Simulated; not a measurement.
Start of a relaxation of GaSb3:

```
Ga Sb
1.0
     4.10300    0.00000    0.00000
     0.00000    7.27747    0.00000
    -1.46951    0.00000    3.91232
Ga Sb
1 3
Direct
  0.50000 0.50000 0.00000
  0.00000 0.21681 0.50000
  0.00000 0.78319 0.50000
  0.50000 0.00000 0.50000
```

All numbers below come from DFT PBE, scalar-relativistic, plane waves, PAW. Cutoff 420 eV, Gaussian smearing, Γ-centred meshes. Cell and atoms relax first on a coarse mesh, the cell is then made exact in the group found at 0.06 to 0.08 Å, and last on a converged mesh; the steps can't lower the symmetry of their start. No spin polarisation.

A guess keeps its type if space group and coordination stay and the shape of the cell changes little (axis ratios within about 15 %, angles within 6°); the volume may change.

**Question.** Does this structure survive the relaxation?

**Answer.** It doesn't keep its type. The symmetry goes from P2/m (No. 10) to Pmmm (No. 47). The volume per atom shrinks by 6.5 %, from 29.2 to 27.3 Å³. The shortest distance goes from 2.59 Å (Sb–Sb) to 3.11 Å (Sb–Sb). Counting neighbours within 15 % of an atom's shortest distance, the start has Ga 4, Sb 2/4 and the end Ga 10, Sb 6/8. In detail, at the end around Ga lie 2 Ga at 3.14 Å and 8 Sb at 3.21 Å; Sb on a site of symmetry mm2 has 4 Sb at 3.11–3.14 Å, 4 Ga at 3.21 Å and 1 Sb at 3.62 Å; Sb on a site of symmetry mmm has 6 Sb at 3.11–3.14 Å.

```
Ga Sb
1.0
     3.14429    0.00000    0.00000
     0.00000    4.27868    0.00000
     0.00000    0.00000    8.12091
Ga Sb
1 3
Direct
  0.00000 0.50000 0.50000
  0.50000 0.00000 0.27712
  0.50000 0.00000 0.72288
  0.50000 0.50000 0.00000
```

The last run used a 12×6×8 mesh (in the run's order of axes) for its 4-atom cell and Gaussian smearing of 0.10 eV. The end has P2/m (No. 10) at a tolerance of 0.01 Å; the cell shown is made exact in the group found at 0.05 Å. Spin–orbit coupling, which can matter for Sb, is left out. Symmetry constrained the relaxation, so the result can be a saddle point. Another cell of the same search, in P3m1, lies 110 meV/atom lower, so this cell isn't the stable form at this level.

In counts of neighbours, a slash parts the counts of unlike sites.

Time and hardware: 3 of the runs behind this (PBE cell relaxation; inputs of 4 to 8 atoms) took 50 s to 3.3 min of wall time each, on one thread of Intel Xeon 6975P-C (Granite Rapids). Launch command: `dft run input.yaml --threads 1 --pin off --max-ram 2560MiB --backend cpu --events-out ev --progress --plain --runs-dir out`. The hosts were shared with other jobs. The program was a development build.
